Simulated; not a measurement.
## Trial structures of Cd₃SO₂: starts and ends

Level of theory: DFT PBE, scalar-relativistic, plane waves, PAW. All cells share a 420 eV cutoff and Γ-centred k meshes spaced about 0.3 Å⁻¹ or finer (0.25 for metals, 2π included). No spin polarisation in the final relaxations.

Each guess was relaxed in cell and atoms at zero pressure, within the symmetry of its start. All energies are static (0 K, no zero-point motion). Coordination counts O or S atoms around Cd (for each partner element, those within 1.25 times its shortest distance or 1.15 times the sum of covalent radii, where it is the nearest in units of that sum or under 1.3; a plus sign parts groups by distance over the sum of covalent radii; a slash parts the counts of unlike sites).

```tsv
guess	made from	start group	V start (Å³/atom)	end group	V end (Å³/atom)	coordination at the end	gap on mesh (eV)	E over the lowest end (meV/atom)
1	K3BrCl2 type	P-3m1	18.6	P-3m1	15.8	Cd 6	0	107
2	Fe2AsS3 type	Pm	15.3	Pm	17.8	Cd 4/5	0	91
3	a cell proposed by chemical analogy	Immm	18.1	?	?	?	?	?
4	a cell proposed by chemical analogy	Cmc2_1	18.1	Cmc2_1	19.4	Cd 4	0.27	0
5	a cell proposed by chemical analogy	P3m1	19.2	P3m1	19.6	Cd 4	0	66
6	a cell proposed by chemical analogy	Imm2	19.1	Imm2	19.4	Cd 4	0	22
```

Guess 3 as it starts:

```cif
data_structure
_symmetry_space_group_name_H-M 'Immm'
_symmetry_Int_Tables_number 71
_cell_length_a 3.7100
_cell_length_b 5.2500
_cell_length_c 11.1400
_cell_angle_alpha 90.000
_cell_angle_beta 90.000
_cell_angle_gamma 90.000
_cell_volume 216.98
loop_
_atom_site_label
_atom_site_type_symbol
_atom_site_symmetry_multiplicity
_atom_site_Wyckoff_symbol
_atom_site_fract_x
_atom_site_fract_y
_atom_site_fract_z
_atom_site_occupancy
Cd1 Cd 4 j 0.50000 0.00000 0.83330 1
Cd2 Cd 2 d 0.00000 0.50000 0.00000 1
S1 S 2 a 0.00000 0.00000 0.00000 1
O1 O 4 i 0.00000 0.00000 0.66670 1
```

Q: Fill in the missing row: what does this guess relax into, and where does it rank?

A: It ends in S and O ordered on rock salt sites, space group Immm (No. 71), with a = 3.515 Å, b = 5.098 Å, c = 10.633 Å, 15.9 Å³/atom and no gap. It lies 102 meV/atom over the lowest end, above guess 2 and within the noise of guess 1. Counting O or S atoms around Cd, this end has Cd 2+4/6 and the lowest (guess 4) has Cd 4.

```cif
data_structure
_symmetry_space_group_name_H-M 'P 1'
_symmetry_Int_Tables_number 1
_cell_length_a 6.1526
_cell_length_b 6.1526
_cell_length_c 6.1526
_cell_angle_alpha 146.803
_cell_angle_beta 131.047
_cell_angle_gamma 60.431
_cell_volume 95.28
loop_
_atom_site_label
_atom_site_type_symbol
_atom_site_fract_x
_atom_site_fract_y
_atom_site_fract_z
_atom_site_occupancy
Cd1 Cd 0.80972 0.30972 0.50000 1
Cd2 Cd 0.50000 0.00000 0.50000 1
Cd3 Cd 0.19028 0.69028 0.50000 1
S1 S 0.00000 0.00000 0.00000 1
O1 O 0.66775 0.66775 0.00000 1
O2 O 0.33225 0.33225 0.00000 1
```

Energies over the elements count from the elements' standard structures at the same level (O₂ as a molecule), with no fitted energy shifts.

Q: Is the lowest end bound against the elements?

A: Yes: its formation energy is −0.877 eV/atom. A negative formation energy is needed for stability but isn't enough: competing phases decide.

For metals, differences of a few meV/atom aren't resolved. Kohn–Sham gaps at this level usually fall short of measured ones. The zero gap of Imm2, P3m1, Pm, Immm, P-3m1 may come from the functional, which often closes small gaps. The reference form of S is held partly by dispersion forces, which this level lacks. With atoms moved at random, Cmc2_1 and P3m1 came back. Without a clear test, and held by symmetry: Imm2, Pm, Immm and P-3m1. A lower structure may well exist outside this small set. Some types were kept out of the candidates beforehand, so the set may lack a known form.

Time and hardware: 12 of the runs behind this (inputs of 6 to 12 atoms; 1 unconverged or failed) lasted 11 s to 7.3 min of wall time each (median 64 s), on one thread of Intel Xeon Platinum 8375C (Ice Lake). Launch command: `dft run input.yaml --threads 1 --pin off --max-ram 2560MiB --backend cpu --events-out ev --progress --plain --runs-dir out`. The hosts were shared, so the times are rough. The program was a development build.
